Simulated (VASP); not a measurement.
# C3OH4 in VASP: a series of runs

One molecule, C3OH4, is run at these levels: PBEsol, PBE+D3, PBE+D4, PBE+D3(BJ); tasks: single point.

Program: VASP 6.6.1. These are calculated values, not measurements. Logs are shortened: lines on timing, memory, paths and dates and some standing lists are left out, and cuts for length are marked.

**1. Starting point**

The cell holds a molecule in a box, 8 atoms: a = 14.309 Å, b = 14.809 Å, c = 15.309 Å, α = 90.00°, β = 90.00°, γ = 90.00°.

**2. Single point, PBEsol**

INCAR

```
PREC = Accurate
ENCUT = 400
EDIFF = 1E-6
ISMEAR = 0
SIGMA = 0.01
LREAL = F
LASPH = T
NELM = 60
ALGO = Normal
ISIF = 2
LWAVE = F
LCHARG = F
GGA = PS
NBANDS = 21
ISYM = 0
```

KPOINTS

```
Automatic mesh
0
Gamma
  1 1 1
```

POSCAR

```
H4C3O                                   
1.0
   14.3087968257      0.0000000000      0.0000000000
    0.0000000000     14.8087968257      0.0000000000
    0.0000000000      0.0000000000     15.3087968257
  C               O               H             
     3     1     4
Selective dynamics
Direct
     0.5388529785000031    0.4989748381999988    0.4291853742999976   F   F   F
     0.5140593585947880    0.4717701949586311    0.5094894370951126   T   T   T
     0.4526496645521434    0.5273967203114389    0.5644673736381223   T   T   T
     0.4272999744682059    0.5067773820151120    0.6382764394429420   T   T   T
     0.5843651759539898    0.4586770506293754    0.3873775788331228   T   T   T
     0.5138099508504608    0.5632667374197824    0.4028953864932365   T   T   T
     0.5380715575118437    0.4078430314688203    0.5373602754004418   T   T   T
     0.4294404845202887    0.5923452862195779    0.5337557461715690   T   T   T
```

Potentials or basis: VASP PAW PBE potentials, release 64 (C, O, H).

Launch:

```bash
> cat potpaw_PBE.64/C/POTCAR potpaw_PBE.64/O/POTCAR potpaw_PBE.64/H/POTCAR > POTCAR
> mpirun -np 4 vasp_gam > vasp.out
```

OUTCAR:

```text
PREC = Accurate
   ENCUT = 400
   EDIFF = 1E-6
   ISMEAR = 0
   LREAL = F
   LASPH = T
   NELM = 60
   ISIF = 2
   GGA = PS
   ISYM = 0

 ion  position               nearest neighbor table
   1  0.539  0.499  0.429-   5 1.09   6 1.09   2 1.34
   2  0.514  0.472  0.509-   7 1.09   1 1.34   3 1.47
   3  0.453  0.527  0.564-   8 1.12   4 1.23   2 1.47
   4  0.427  0.507  0.638-   3 1.23
   5  0.584  0.459  0.387-   1 1.09
   6  0.514  0.563  0.403-   1 1.09
   7  0.538  0.408  0.537-   2 1.09
   8  0.429  0.592  0.534-   3 1.12

IMPORTANT INFORMATION: All symmetrisations will be switched off!
NOSYMM: (Re-)initialisation of all symmetry stuff for point group C_1.

----------------------------------------------------------------------------------------

                                     Primitive cell

  volume of cell :    3243.8738

  direct lattice vectors                    reciprocal lattice vectors
    14.308796826  0.000000000  0.000000000     0.069887078  0.000000000  0.000000000
     0.000000000 14.808796826  0.000000000     0.000000000  0.067527431  0.000000000
     0.000000000  0.000000000 15.308796826     0.000000000  0.000000000  0.065321920

  length of vectors
    14.308796826 14.808796826 15.308796826     0.069887078  0.067527431  0.065321920

  position of ions in fractional coordinates (direct lattice)
     0.538852979  0.498974838  0.429185374
     0.514059359  0.471770195  0.509489437
     0.452649665  0.527396720  0.564467374
     0.427299974  0.506777382  0.638276439
     0.584365176  0.458677051  0.387377579
     0.513809951  0.563266737  0.402895386
     0.538071558  0.407843031  0.537360275
     0.429440485  0.592345286  0.533755746

  ion indices of the primitive-cell ions
   primitive index   ion index
                 1           1
                 2           2
                 3           3
                 4           4
                 5           5
                 6           6
                 7           7
                 8           8

----------------------------------------------------------------------------------------

 KPOINTS: Automatic mesh

Automatic generation of k-mesh.
 Grid dimensions read from file:
 generate k-points for:    1    1    1

 Generating k-lattice:

  Cartesian coordinates                     Fractional coordinates (reciprocal lattice)
     0.069887078  0.000000000  0.000000000     1.000000000  0.000000000  0.000000000
     0.000000000  0.067527431  0.000000000     0.000000000  1.000000000  0.000000000
     0.000000000  0.000000000  0.065321920     0.000000000  0.000000000  1.000000000

  Length of vectors
     0.069887078  0.067527431  0.065321920

  Shift w.r.t. Gamma in fractional coordinates (k-lattice)
     0.000000000  0.000000000  0.000000000

 Subroutine IBZKPT returns following result:
 ===========================================

 Found      1 irreducible k-points:

 Following reciprocal coordinates:
            Coordinates               Weight
  0.000000  0.000000  0.000000      1.000000
   k-points           NKPTS =      1   k-points in BZ     NKDIM =      1   number of bands    NBANDS=     24
   number of dos      NEDOS =    301   number of ions     NIONS =      8
   total plane-waves  NPLWV = 940800
   dimension x,y,z NGX =    96 NGY =   98 NGZ =  100
   dimension x,y,z NGXF=   192 NGYF=  196 NGZF=  200
   ions per type =               3   1   4
   NGX,Y,Z   is equivalent  to a cutoff of  11.15, 11.00, 10.86 a.u.
   NGXF,Y,Z  is equivalent  to a cutoff of  22.31, 22.00, 21.72 a.u.
 SYSTEM =  unknown system
   PREC   = accura    normal or accurate (medium, high low for compatibility)
   ISTART =      0    job   : 0-new  1-cont  2-samecut
   ICHARG =      2    charge: 1-file 2-atom 10-const
   ISPIN  =      1    spin polarized calculation?
   LNONCOLLINEAR =      F non collinear calculations
   LSORBIT =      F    spin-orbit coupling
   LASPH  =      T    aspherical Exc in radial PAW
   ENCUT  =  400.0 eV  29.40 Ry    5.42 a.u.  23.33 24.15 24.96*2*pi/ulx,y,z
   NELM   =     60;   NELMIN=  2; NELMDL= -5     # of ELM steps
   EDIFF  = 0.1E-05   stopping-criterion for ELM
   LREAL  =      F    real-space projection
   EDIFFG = 0.1E-04   stopping-criterion for IOM
   NSW    =      0    number of steps for IOM
   IBRION =     -1    ionic relax: 0-MD 1-quasi-New 2-CG
   NFREE  =      0    steps in history (QN), initial steepest desc. (CG)
   ISIF   =      2    stress and relaxation
   ISYM   =      0    0-nonsym 1-usesym 2-fastsym
   POTIM  = 0.5000    time-step for ionic-motion
   TEBEG  =    0.0;   TEEND  =   0.0 temperature during run
   PSTRESS=    0.0 pullay stress
   NELECT =      22.0000    total number of electrons
   NUPDOWN=      -1.0000    fix difference up-down
   EMIN   =  10.00;   EMAX   =-10.00  energy-range for DOS
   EFERMI =   0.00;   METHOD = LEGACY
   ISMEAR =     0;   SIGMA  =   0.01  broadening in eV -4-tet -1-fermi 0-gaus
   EFERMI_NEDOS =   21; number of points for ismear=-14 and -15
   IALGO  =     38    algorithm
   IMIX   =      4    mixing-type and parameters
     AMIX     =   0.40;   BMIX     =  1.00
     AMIX_MAG =   1.60;   BMIX_MAG =  1.00
  volume/ion in A,a.u.               =     405.48      2736.34
  Fermi-wavevector in a.u.,A,eV,Ry     =   0.309881  0.585589  1.306513  0.096026
  Thomas-Fermi vector in A             =   1.187001
   LORBIT       =      0    0 simple, 1 ext, 2 COOP (PROOUT), +10 PAW based schemes
   GGA     = PS    functional components
   LHFCALC =     F    Hartree Fock is set to
   AEXX    =    0.0000 exact exchange contribution
   IVDW    =     0    specifies the selected vdW correction
   LEPSILON=     F    determine dielectric tensor
   LRPA    =     F    only Hartree local field effects (RPA)
 non-spin polarized calculation
 Gauss-broadening in eV      SIGMA  =   0.01
  energy-cutoff  :      400.00
  volume of cell :     3243.87
 maximum number of plane-waves:     29472
 NGX is ok and might be reduce to    96
   NGX = 47   NGY = 49   NGZ = 49

 number of electron      21.9999999 magnetization

 Free energy of the ion-electron system (eV)
  ---------------------------------------------------
  ext. energy  EPLUGINS =         0.00000000
  ---------------------------------------------------
  free energy    TOTEN  =       -48.18857094 eV

  energy without entropy =      -48.18857094  energy(sigma->0) =      -48.18857094

 E-fermi :  -5.7563     XC(G=0):  -0.4060

 val. band max:       -5.8662313221   @ k =   0.0000   0.0000   0.0000
 cond. band min:      -3.0154355410   @ k =   0.0000   0.0000   0.0000
 fundamental gap:      2.8507957811
 Fermi energy:        -5.7563432188

 k-point     1 :       0.0000    0.0000    0.0000
  band No.  band energies     occupation
      1     -26.0052      2.00000
      2     -19.9296      2.00000
      3     -15.9667      2.00000
      4     -14.0191      2.00000
      5     -11.6292      2.00000
      6     -11.5473      2.00000
[... 15 lines left out ...]
     22       1.0308      0.00000
     23       1.0698      0.00000
 [bands above 23 left out]

------------------------ aborting loop because EDIFF is reached ----------------------------------------

  FORCE on cell =-STRESS in cart. coord.  units (eV):
  Direction    XX          YY          ZZ          XY          YZ          ZX
  --------------------------------------------------------------------------------------
  -------------------------------------------------------------------------------------
  Total       -1.3790852     -1.0874866     -1.6149476     -0.0579195     -0.1446870      0.2181007
  in kB       -0.6811421     -0.5371190     -0.7976366     -0.0286069     -0.0714622      0.1077218
  external PRESSURE =      -0.6719659 kB  Pullay stress =       0.0000000 kB

 VOLUME and BASIS-vectors are now :
 -----------------------------------------------------------------------------
  energy-cutoff  :      400.00
  volume of cell :     3243.87
      direct lattice vectors                 reciprocal lattice vectors
    14.308796826  0.000000000  0.000000000     0.069887078  0.000000000  0.000000000
     0.000000000 14.808796826  0.000000000     0.000000000  0.067527431  0.000000000
     0.000000000  0.000000000 15.308796826     0.000000000  0.000000000  0.065321920

 POSITION                                       TOTAL-FORCE (eV/Angst)
 -----------------------------------------------------------------------------------
      7.71034      7.38922      6.57031        -0.075153     -0.070109      0.241532
      7.35557      6.98635      7.79967        -0.074942      0.166825     -0.045284
      6.47687      7.81011      8.64132         0.058546     -0.206814      0.128088
      6.11415      7.50476      9.77124         0.081754      0.034290     -0.212191
      8.36156      6.79246      5.93028         0.068559     -0.059831     -0.071265
      7.35200      8.34130      6.16784        -0.056407      0.112831     -0.019032
      7.69916      6.03966      8.22634         0.028511     -0.088849      0.048616
      6.14478      8.77192      8.17116        -0.030869      0.111657     -0.070463
 -----------------------------------------------------------------------------------
    total drift:                                0.000338      0.000863      0.000460

  FREE ENERGIE OF THE ION-ELECTRON SYSTEM (eV)
  ---------------------------------------------------
  free  energy   TOTEN  =       -48.1885709440 eV

  energy  without entropy=      -48.1885709440  energy(sigma->0) =      -48.18857094
```

Run time: 47 s. Hardware: 4 MPI ranks of Intel Xeon Platinum 8488C (Sapphire Rapids), shared host; peak memory 0.57 GiB.

What came out:

```yaml
Free_energy: -48.1886 eV
Largest_force: 0.262 eV/Å
Gap_between_the_frontier_levels: 2.85 eV
```

Forces on the atoms (eV/Å):
```
C   -0.075 -0.070  0.242
C   -0.075  0.167 -0.045
C    0.059 -0.207  0.128
O    0.082  0.034 -0.212
H    0.069 -0.060 -0.071
H   -0.056  0.113 -0.019
H    0.029 -0.089  0.049
H   -0.031  0.112 -0.070
```

Caveat: the cutoff is under 1.25 times the usual one of these potentials, so pressure, stress and relaxed cells hold a basis-set (Pulay) error; the standard files for N, O and F lose accuracy on very short bonds; the PAW data sets were made with another functional, which shifts forces and pressure a little.

**3. Single point, PBE+D3**

Changes to INCAR since step 2:

```diff
@@ -12,3 +12,4 @@
 LCHARG = F
-GGA = PS
+GGA = PE
+IVDW = 11
 NBANDS = 21
```

KPOINTS is that of step 2.

POSCAR is that of step 2.

Potentials or basis: VASP PAW PBE potentials, release 64 (C, O, H).

Launch:

```bash
> cat potpaw_PBE.64/C/POTCAR potpaw_PBE.64/O/POTCAR potpaw_PBE.64/H/POTCAR > POTCAR
> mpirun -np 4 vasp_gam > vasp.out
```

It took 53 s on 4 MPI ranks of Intel Xeon Platinum 8488C (Sapphire Rapids), shared host; peak memory 0.57 GiB.

Results (log left out):

```
Free energy                     : -47.4319 eV
Largest force                   : 0.033 eV/Å
Gap between the frontier levels : 2.91 eV
Dispersion energy per atom      : -0.005 eV
```

Forces in eV/Å, atoms in the order of the input:
```
C    0.005 -0.018  0.011
C    0.016 -0.028  0.001
C   -0.003  0.006 -0.001
O   -0.001 -0.013  0.019
H   -0.001  0.012 -0.013
H   -0.001  0.001  0.000
H   -0.006  0.011 -0.001
H   -0.009  0.028 -0.014
```

Levels at points of the mesh, in eV from the valence-band top:
```tsv
k point	band 7	band 8	band 9	band 10	band 11	band 12	band 13	band 14	band 15	band 16
(0.00, 0.00, 0.00)	-4.16	-3.98	-3.61	-1.50	0.00	2.91	5.49	5.58	5.87	6.13
```

Caveat: the cutoff is under 1.25 times the usual one of these potentials, so pressure, stress and relaxed cells hold a basis-set (Pulay) error; the standard files for N, O and F lose accuracy on very short bonds.

**4. Single point, PBE+D4**

Changes to INCAR since step 3:

```diff
@@ -13,3 +13,3 @@
 GGA = PE
-IVDW = 11
+IVDW = 13
 NBANDS = 21
```

KPOINTS is that of step 3.

POSCAR is that of step 3.

Potentials or basis: VASP PAW PBE potentials, release 64 (C, O, H).

Launch:

```bash
> cat potpaw_PBE.64/C/POTCAR potpaw_PBE.64/O/POTCAR potpaw_PBE.64/H/POTCAR > POTCAR
> mpirun -np 4 vasp_gam > vasp.out
```

OUTCAR:

```text
PREC = Accurate
   ENCUT = 400
   EDIFF = 1E-6
   ISMEAR = 0
   LREAL = F
   LASPH = T
   NELM = 60
   ISIF = 2
   GGA = PE
   IVDW = 13
   ISYM = 0

 ion  position               nearest neighbor table
   1  0.539  0.499  0.429-   5 1.09   6 1.09   2 1.34
   2  0.514  0.472  0.509-   7 1.09   1 1.34   3 1.47
   3  0.453  0.527  0.564-   8 1.12   4 1.23   2 1.47
   4  0.427  0.507  0.638-   3 1.23
   5  0.584  0.459  0.387-   1 1.09
[... 182 lines left out ...]
  -------------------------------------------------------------------------------------
  Total      -1.31516    -1.33905    -1.18740     0.05002    -0.05847    -0.03297
  in kB      -0.64957    -0.66137    -0.58646     0.02470    -0.02888    -0.01628
  external pressure =       -0.63 kB  Pullay stress =        0.00 kB

 VOLUME and BASIS-vectors are now :
 -----------------------------------------------------------------------------
  energy-cutoff  :      400.00
  volume of cell :     3243.87
      direct lattice vectors                 reciprocal lattice vectors
    14.308796826  0.000000000  0.000000000     0.069887078  0.000000000  0.000000000
     0.000000000 14.808796826  0.000000000     0.000000000  0.067527431  0.000000000
     0.000000000  0.000000000 15.308796826     0.000000000  0.000000000  0.065321920

 POSITION                                       TOTAL-FORCE (eV/Angst)
 -----------------------------------------------------------------------------------
      7.71034      7.38922      6.57031        -0.001981     -0.016880      0.024030
      7.35557      6.98635      7.79967         0.009357     -0.019349      0.003611
      6.47687      7.81011      8.64132         0.003173      0.002254     -0.009386
      6.11415      7.50476      9.77124         0.003500     -0.008713      0.003838
      8.36156      6.79246      5.93028        -0.002502      0.012798     -0.010512
      7.35200      8.34130      6.16784        -0.002535     -0.001682      0.006892
      7.69916      6.03966      8.22634        -0.005565      0.013975     -0.004558
      6.14478      8.77192      8.17116        -0.003446      0.017596     -0.013914
 -----------------------------------------------------------------------------------
    total drift:                                0.000337      0.000876      0.000477

  FREE ENERGIE OF THE ION-ELECTRON SYSTEM (eV)
  ---------------------------------------------------
  free  energy   TOTEN  =       -47.5054751979 eV

  energy  without entropy=      -47.5054751979  energy(sigma->0) =      -47.50547520
```

OSZICAR:

```text
N       E                     dE             d eps       ncg     rms          rms(c)
DAV:   1     0.150228709766E+03    0.15023E+03   -0.49188E+03    64   0.389E+02
DAV:   2    -0.847070314947E+00   -0.15108E+03   -0.14807E+03    96   0.937E+01
DAV:   3    -0.467980560547E+02   -0.45951E+02   -0.45317E+02    64   0.585E+01
[... 18 lines left out ...]
DAV:  22    -0.473905723650E+02   -0.69738E-05   -0.14356E-07    48   0.151E-03    0.247E-04
DAV:  23    -0.473905770379E+02   -0.46729E-05   -0.84215E-08    48   0.996E-04    0.210E-04
DAV:  24    -0.473905789723E+02   -0.19344E-05   -0.27672E-08    40   0.584E-04    0.107E-04
DAV:  25    -0.473905802262E+02   -0.12538E-05   -0.19540E-08    48   0.502E-04    0.722E-05
DAV:  26    -0.473905806122E+02   -0.38600E-06   -0.90850E-10    56   0.226E-04
   1 F= -.47505475E+02 E0= -.47505475E+02  d E =-.204746E-61
```

stdout:

```text
POSCAR found type information on POSCAR C O H
 POSCAR found :  3 types and       8 ions
 scaLAPACK will be used
 LDA part: xc-table for (Slater+PW92), standard interpolation
 -----------------------------------------------------------------------------
|                                                                             |
|           W    W    AA    RRRRR   N    N  II  N    N   GGGG   !!!           |
|           W    W   A  A   R    R  NN   N  II  NN   N  G    G  !!!           |
|           W    W  A    A  R    R  N N  N  II  N N  N  G       !!!           |
|           W WW W  AAAAAA  RRRRR   N  N N  II  N  N N  G  GGG   !            |
|           WW  WW  A    A  R   R   N   NN  II  N   NN  G    G                |
|           W    W  A    A  R    R  N    N  II  N    N   GGGG   !!!           |
|                                                                             |
|     The number of bands has been changed from the values supplied in        |
|     The orbitals not found in the WAVECAR file will be initialized with     |
|     random numbers, which is usually adequate. For correlated               |
|     calculations, however, you should redo the groundstate calculation.     |
|     I found NBANDS = 21. Now, NBANDS = 24.                                  |
|                                                                             |
 -----------------------------------------------------------------------------

 POSCAR, INCAR and KPOINTS ok, starting setup
 FFT: planning ... GRIDC
 FFT: planning ... GRID_SOFT
 FFT: planning ... GRID
 WAVECAR not read
 entering main loop
```

It took 50 s on 4 MPI ranks of Intel Xeon Platinum 8488C (Sapphire Rapids), shared host; peak memory 0.57 GiB.

What came out:

```
Free energy                     : -47.5055 eV
Largest force                   : 0.029 eV/Å
Gap between the frontier levels : 2.91 eV
Dispersion energy per atom      : -0.014 eV
```

Forces in eV/Å, atoms in the order of the input:
```
C   -0.002 -0.017  0.024
C    0.009 -0.019  0.004
C    0.003  0.002 -0.009
O    0.004 -0.009  0.004
H   -0.003  0.013 -0.011
H   -0.003 -0.002  0.007
H   -0.006  0.014 -0.005
H   -0.003  0.018 -0.014
```

Caveat: the cutoff is under 1.25 times the usual one of these potentials, so pressure, stress and relaxed cells hold a basis-set (Pulay) error; the standard files for N, O and F lose accuracy on very short bonds.

**5. Single point, PBE+D3(BJ)**

Changes to INCAR since step 4:

```diff
@@ -1,3 +1,3 @@
 PREC = Accurate
-ENCUT = 400
+ENCUT = 520
 EDIFF = 1E-6
@@ -13,3 +13,3 @@
 GGA = PE
-IVDW = 13
+IVDW = 12
 NBANDS = 21
```

KPOINTS is that of step 4.

POSCAR is that of step 4.

Launch:

```bash
> cat potpaw_PBE.64/C/POTCAR potpaw_PBE.64/O/POTCAR potpaw_PBE.64/H/POTCAR > POTCAR
> mpirun -np 4 vasp_gam > vasp.out
```

Run time: 75 s. Hardware: 4 MPI ranks of Intel Xeon Platinum 8488C (Sapphire Rapids), shared host; peak memory 0.84 GiB.

The run converged. Its results:

| Quantity | Value |
| --- | --- |
| Free energy | -47.5010 eV |
| Largest force | 0.070 eV/Å |
| Gap between the frontier levels | 2.90 eV |
| Dispersion energy per atom | -0.016 eV |

Forces on the atoms (eV/Å):
```
C    0.009 -0.004 -0.015
C    0.032 -0.061  0.006
C   -0.023  0.034  0.008
O    0.006 -0.004 -0.008
H   -0.022  0.030  0.008
H    0.007 -0.029  0.019
H   -0.015  0.041 -0.016
H    0.005 -0.007 -0.002
```

Levels at points of the mesh, in eV from the valence-band top:
| k point | band 8 | band 9 | band 10 | band 11 | band 12 | band 13 | band 14 | band 15 |
| --- | --- | --- | --- | --- | --- | --- | --- | --- |
| (0.00, 0.00, 0.00) | -3.98 | -3.61 | -1.50 | 0.00 | 2.90 | 5.49 | 5.57 | 5.87 |

Caveat: the standard files for N, O and F lose accuracy on very short bonds. As with any semilocal functional, this PBE gap is likely too small.

[end of part 1 of 2]
